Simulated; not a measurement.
Theory: DFT PBE, scalar-relativistic, plane waves, PAW. All cells share a 420 eV cutoff and Γ-centred k meshes spaced at most about 0.3 Å⁻¹ (about 0.25 or finer for metals, 2π included). No spin polarisation.

Temperature and zero-point effects are left out.

Compare these two cells of Si₃Cl₂, each relaxed at this level.

A.

```xyz
10
Lattice="8.2447 0.0000 0.0000 0.0000 3.7397 0.0000 -3.6989 0.0000 9.3627" Properties=species:S:1:pos:R:3 pbc="T T T"
Si    4.5854    2.8048    7.3416
Si   -0.0395    0.9349    2.0211
Si   -0.8180    2.8048    3.5079
Si    5.3639    0.9349    5.8548
Si    5.1885    2.8048    4.3210
Si   -0.6427    0.9349    5.0417
Cl    3.5409    2.8048    3.0636
Cl    1.0050    0.9349    6.2991
Cl   -2.0993    2.8048    8.7885
Cl    6.6451    0.9349    0.5742
```

B.

```xyz
5
Lattice="1.9299 1.1143 11.4245 -1.9299 1.1143 11.4245 0.0000 -2.2285 11.4245" Properties=species:S:1:pos:R:3 pbc="T T T"
Si    0.0000    0.0000    0.0000
Si    0.0000    0.0000    5.9447
Si    0.0000    0.0000   28.3288
Cl    0.0000    0.0000   12.8583
Cl    0.0000    0.0000   21.4152
```

Question: Which is lower in energy, and by how much?

Answer: A is lower, by 194 meV/atom. A has space group P2_1/m (No. 11), 28.9 Å³/atom and no gap on its mesh; B has space group R-3m (No. 166), 29.5 Å³/atom and no gap. Counting Cl atoms around Si (those within 1.25 times the shortest such distance or 1.15 times the sum of covalent radii; a plus sign parts nearer from farther groups; the shortest distance is added where it is long for a bond; a slash parts the counts of unlike sites), A has Si 1/5+1 from 3.6 Å and B has Si 6 from 2.6 Å/6 from 4.6 Å. A holds Si–Si chains (shortest 2.38 Å); B holds Si–Si nets (shortest 2.28 Å). In A, Si on its first site is surrounded by 1 Cl at 2.13 Å and 2 Si at 2.51 Å; around Si on its second site lie 5 Si at 2.38–2.51 Å; Cl on its first site has 1 Si at 2.07 Å; 2 more sites not described. In B, around Si on a site of symmetry -3m lie 6 Cl at 2.65 Å; around Si on a site of symmetry 3m lie 3 Si at 2.28 Å; around Cl lie 3 Si at 2.65 Å. Both come from invented guesses. The lowest form computed isn't among them: it has space group P-42_1m (No. 113), 19.7 Å³/atom and lies 31 meV/atom below the best shown.

No dispersion correction is applied, so the spacing and binding between layers, chains or molecules are poorly described (P2_1/m, R-3m), and this can change margins and order among such cells. Cells relaxed within their symmetry can be saddle points. Some candidate types were left out of the draw beforehand, so a known form may be missing.
